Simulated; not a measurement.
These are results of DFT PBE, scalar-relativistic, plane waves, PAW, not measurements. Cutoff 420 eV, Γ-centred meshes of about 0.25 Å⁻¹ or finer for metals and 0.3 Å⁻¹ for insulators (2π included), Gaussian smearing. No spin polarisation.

These are static total energies at zero pressure.

Two relaxed structures of Be2Se3:

A.

```
Be Se
1.0
    -1.79699    4.44009    3.00298
     1.79699   -4.44009    3.00298
     1.79699    4.44009   -3.00298
Be Se
2 3
Cartesian
  1.7970 2.9172 1.3988
  0.0000 1.5229 4.4018
  0.0000 5.8647 0.0941
  0.0000 3.0155 0.0941
  0.0000 0.0000 0.0171
```

B.

```
Be Se
1.0
     8.05338    0.00000    0.00000
     0.00000    1.83789    3.32331
     0.00000   -1.83789    3.32331
Be Se
2 3
Direct
  0.74678 0.44171 0.44171
  0.25322 0.44171 0.44171
  0.83574 0.77526 0.77526
  0.16426 0.77526 0.77526
  0.50000 0.55574 0.55574
```

Question: Which is lower in energy, and by how much?

Answer: A is lower, by 73 meV/atom. A has space group Imm2 (No. 44), 19.2 Å³/atom and no gap on its mesh; B has space group Amm2 (No. 38), 19.7 Å³/atom and no gap. In A, Be is surrounded by 4 Se at 2.22–2.26 Å; Se on a site of symmetry m is surrounded by 3 Be at 2.22–2.26 Å; around Se on a site of symmetry mm2 lie 2 Be at 2.22 Å. In B, Be is surrounded by 1 Se at 2.13 Å and 3 Se at 2.26–2.33 Å; around Se on a site of symmetry m lie 3 Be at 2.26–2.33 Å and 1 Se at 2.65 Å; Se on a site of symmetry mm2 is surrounded by 2 Be at 2.13 Å. Both come from trial cells of a structure search, whose lowest cell (P1, 20.9 Å³/atom) lies 30 meV/atom below the lower of the two.

With atoms moved at random, B (by 103 meV/atom) fell into a lower structure. A had no clear such test and can be a saddle point. Some structure types and database cells were kept out of the candidates from the start, so a known form may be missing.

Time and hardware: 3 of the runs behind this (PBE cell relaxation; inputs of 5 to 10 atoms) needed 2 to 13 min of wall time each, on one thread of Intel Xeon Platinum 8488C (Sapphire Rapids). Launch command: `dft run input.yaml --threads 1 --pin off --max-ram 2560MiB --backend cpu --events-out ev --progress --plain --runs-dir out`. The hosts were shared, so the times are rough. The program was a development build.
